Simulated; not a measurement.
Input

```yaml
crystal:
  lattice:
    - [0.0, 2.5065700399, 2.5065700399]
    - [2.5065700399, 0.0, 2.5065700399]
    - [2.5065700399, 2.5065700399, 0.0]
  atoms:
    - { symbol: Cr, position: [0.125, 0.125, 0.125] }
    - { symbol: Cr, position: [0.875, 0.875, 0.875] }
hamiltonian:
  xc: pbesol
  pseudopotentials:
    kind: paw
    paw:
      Cr: "pseudopotentials/Cr.paw"
basis:
  ecutwfc: 420
  fft_grid_basis: typed
kpoints:
  mp_grid: { grid: [18, 18, 18], shift: [0, 0, 0] }
magnetization:
  spin_polarized: false
scf:
  occupations: { method: fermi_dirac, width: 0.1 }
```

and its output:

```
Warning: the record states the generating functional pbe (its physics header spells it `PBE`), which answers neither for hamiltonian.xc's functional nor for the pbesol family's — results may be inconsistent (PPs are generated against a specific XC)
Engine: dft, x86_64-unknown-linux-gnu
Pseudopotentials: kind: paw
Pseudopotential: Cr, paw, valence charge 14, recommended cutoff 420 eV (normal) 
Functional definition: PBEsol
  exchange = pbesol_x
  correlation = pbesol_c
Crystal: 2 atoms, lattice volume = 31.497 Å³
Basis set: ecut = 420 eV, 609 PW (Γ)
Bands: 18, of which v1, the nominal top of the filled ones, is band 14 counted from 1 (13 counted from 0)
Symmetry: 48 space group operations
Space group: Fd-3m (ITA 227), of the structure as read, at distance tolerance 3.2e-5 Å
k-points: 195 of 5832
Non-local potential: Cr, projectors of the file, l = 0: 3, l = 1: 2, l = 2: 3, l = 3: 1
PAW form: soft (Blöchl's): semilocal exchange-correlation on the pseudo side does not see the compensation charge
PAW frozen core: Cr, regenerated for the run's functional, and the local potential with it (the file was generated under x = pbe(κ = 0.804, μ = 0.2195149727645171), c = pbe(β = 0.06672455060314922))
PAW one-centre angular grid: Cr, 590 points (default); XC on 64 Gauss nodes
Initial density: superposition of atomic densities (neutral atoms: chi_scale 0, normalization atom), corrected by the library's trained network
Initial wavefunctions: pseudopotential atomic-orbital guess
Functional: x = pbesol(κ = 0.804, μ = 0.12345679012345678), c = pbesol(β = 0.046)
SCF iter   1: F=—  HF=-6693.890691 eV  |F-HF|=—  |Δ(HF+E_count)|=         —  Δρ=8.38e-3  dr2=1.21e-2  ethr=1.77e-3  ⟨swp⟩=3.1  Hψ=13417  notcnv=0
SCF iter   2: F=—  HF=-6693.888968 eV  |F-HF|=—  |Δ(HF+E_count)|=   1.72e-3  Δρ=3.33e-3  dr2=1.64e-3  ethr=4.30e-5  ⟨swp⟩=2.4  Hψ=7202  notcnv=0
SCF iter   3: F=—  HF=-6693.889320 eV  |F-HF|=—  |Δ(HF+E_count)|=   3.53e-4  Δρ=1.40e-3  dr2=3.58e-4  ethr=5.85e-6  ⟨swp⟩=1.1  Hψ=3567  notcnv=0
SCF iter   4: F=—  HF=-6693.889390 eV  |F-HF|=—  |Δ(HF+E_count)|=   7.03e-5  Δρ=1.78e-4  dr2=1.01e-5  ethr=1.28e-6  ⟨swp⟩=1.0  Hψ=3510  notcnv=0
SCF iter   5: F=—  HF=-6693.889388 eV  |F-HF|=—  |Δ(HF+E_count)|=   2.26e-6  Δρ=5.32e-5  dr2=1.20e-6  ethr=3.61e-8  ⟨swp⟩=1.2  Hψ=3775  notcnv=0
SCF iter   6: F=-6693.889388 eV  HF=-6693.889388 eV  |F-HF|=6.06e-9  |Δ(HF+E_count)|=   9.73e-8  Δρ=6.85e-6  dr2=7.80e-9  ethr=3.57e-10  ⟨swp⟩=1.0  Hψ=9001  notcnv=0
SCF 1 converged in 6 iterations: F = -6693.889388 eV  dr2 = 7.80e-9
SCF converged after 6 iterations
Free energy (F): -6693.889388 eV
Harris-Foulkes:  -6693.889388 eV  (|F-HF|=6.06e-9)
Internal energy: -6693.762523 eV  (E = F + TS)
E sigma→0 (E₀):  -6693.825956 eV
Entropy (-TS):   -0.126865 eV (-63.432 meV/atom)
Fermi energy:    12.813593 eV
--- Per-component energies (eV) ---
  E_band       = -446.595095
  E_kinetic    = 692.916658
  E_local      = -3351.575331  (includes V_loc(G=0)·N_el)
  E_nonlocal   = 173.174932
  E_hartree    = 1443.298332
  E_xc         = -274.757685
  E_vxc        = -351.957888  (∫ρ·V_xc dr)
  E_paw        = -2344.445215  (= ΣΔE_a)
  E_vpaw       = -495.746155  (= ΣTr[D̂ρ^β])
  E_aug_tail   = 0.000714  (compensation charges beyond the density's cutoff)
  E_ewald      = -3032.694928
  E_core_change = 0.319999  (= ΣΔE_core)
  E_smearing   = -0.126865  (= −TS)
  E_closure    = 0.000000  (closes the sum)
  Σ components = -6693.889388   (vs F -6693.889388, Δ=0.00e0)
```

Cost: the run behind this (2 atoms in its input) took 0.95 s (wall time) on 2 threads of AMD EPYC 9R45 (Zen 5). The host was shared, and the program was a development build.
